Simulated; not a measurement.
Theory: DFT PBE, scalar-relativistic, plane waves, PAW. All cells share a 420 eV cutoff and Γ-centred k meshes spaced about 0.3 Å⁻¹ or finer (0.25 for metals, 2π included). No spin polarisation.

All energies are static (0 K, no zero-point motion).

Two relaxed structures of Sc2GaBiO2:

A.

```cif
data_structure
_symmetry_space_group_name_H-M 'P4/mmm'
_symmetry_Int_Tables_number 123
_cell_length_a 4.2360
_cell_length_b 4.2360
_cell_length_c 6.2480
_cell_angle_alpha 90.000
_cell_angle_beta 90.000
_cell_angle_gamma 90.000
_cell_volume 112.11
loop_
_atom_site_label
_atom_site_type_symbol
_atom_site_symmetry_multiplicity
_atom_site_Wyckoff_symbol
_atom_site_fract_x
_atom_site_fract_y
_atom_site_fract_z
_atom_site_occupancy
Sc1 Sc 1 a 0.00000 0.00000 0.00000 1
Sc2 Sc 1 c 0.50000 0.50000 0.00000 1
Ga1 Ga 1 b 0.00000 0.00000 0.50000 1
Bi1 Bi 1 d 0.50000 0.50000 0.50000 1
O1 O 2 f 0.00000 0.50000 0.00000 1
```

B.

```cif
data_structure
_symmetry_space_group_name_H-M 'P3m1'
_symmetry_Int_Tables_number 156
_cell_length_a 3.4634
_cell_length_b 3.4634
_cell_length_c 10.7765
_cell_angle_alpha 90.000
_cell_angle_beta 90.000
_cell_angle_gamma 120.000
_cell_volume 111.95
loop_
_atom_site_label
_atom_site_type_symbol
_atom_site_symmetry_multiplicity
_atom_site_Wyckoff_symbol
_atom_site_fract_x
_atom_site_fract_y
_atom_site_fract_z
_atom_site_occupancy
Sc1 Sc 1 a 0.00000 0.00000 0.14969 1
Sc2 Sc 1 c 0.66667 0.33333 0.88349 1
Ga1 Ga 1 b 0.33333 0.66667 0.35831 1
Bi1 Bi 1 c 0.66667 0.33333 0.57046 1
O1 O 1 b 0.33333 0.66667 0.86940 1
O2 O 1 c 0.66667 0.33333 0.08424 1
```

**Question.** Which form is favoured at zero pressure, and by what margin per atom?

**Answer.** B is lower, by 12 meV/atom. A has space group P4/mmm (No. 123), 18.7 Å³/atom and no gap on its mesh; B has space group P3m1 (No. 156), 18.7 Å³/atom and no gap. Counting O atoms around Bi, Ga and Sc (those within 1.25 times the shortest such distance or 1.15 times the sum of covalent radii; the shortest distance is added where it is long for a bond; a slash parts the counts of unlike sites), A has Sc 4, Ga 8 from 3.8 Å, Bi 8 from 3.8 Å and B has Sc 3/4, Ga 3 from 3.6 Å, Bi 3 from 3.8 Å. In A, Sc on its first site is surrounded by 4 O at 2.12 Å, 4 Sc at 3.00 Å and 2 Ga at 3.12 Å; around Ga lie 4 Bi at 3.00 Å and 2 Sc at 3.12 Å; Bi has 4 Ga at 3.00 Å and 2 Sc at 3.12 Å; O has 4 Sc at 2.12 Å; 1 more site not described. In B, Sc on its first site is surrounded by 3 O at 2.12 Å, 3 Ga at 3.01 Å and 9 Sc at 3.46–3.50 Å; Ga is surrounded by 3 Sc at 3.01 Å, 3 Bi at 3.04 Å, 6 Ga at 3.46 Å and 3 O at 3.57 Å; Bi is surrounded by 3 Ga at 3.04 Å, 1 Sc at 3.37 Å, 6 Bi at 3.46 Å and 3 O at 3.79 Å; O on its first site is surrounded by 3 Sc at 2.01 Å, 3 O at 3.06 Å, 6 O at 3.46 Å, 3 Sc at 3.62 Å and 3 Bi at 3.79 Å; 2 more sites not described. Both come from trial cells of a structure search, whose lowest cell (P4mm, 17.4 Å³/atom) lies 146 meV/atom below the lower of the two.

For metals, differences of a few meV/atom aren't resolved. Spin–orbit coupling, which can matter for Bi, is left out. Trial moments fell under 0.15 μB along the way in P4/mmm and P3m1; another start might hold them. Cells relaxed within their symmetry can be saddle points. Some types were kept out of the candidates beforehand, so the set may lack a known form.

Wall times with 6 atoms in the input, where recorded: PBE single point (2 runs), 44 to 56 s each; PBE cell relaxation (3 runs), 2.6 to 7.8 min each. They ran on one thread of Intel Xeon at 2.5 GHz (Skylake/Cascade Lake). Launch command: `dft run input.yaml --threads 1 --pin off --max-ram 2560MiB --backend cpu --events-out ev --progress --plain --runs-dir out`. The times give a sense of scale, and aren't a controlled comparison. The hosts were shared with other jobs. The program was a development build.
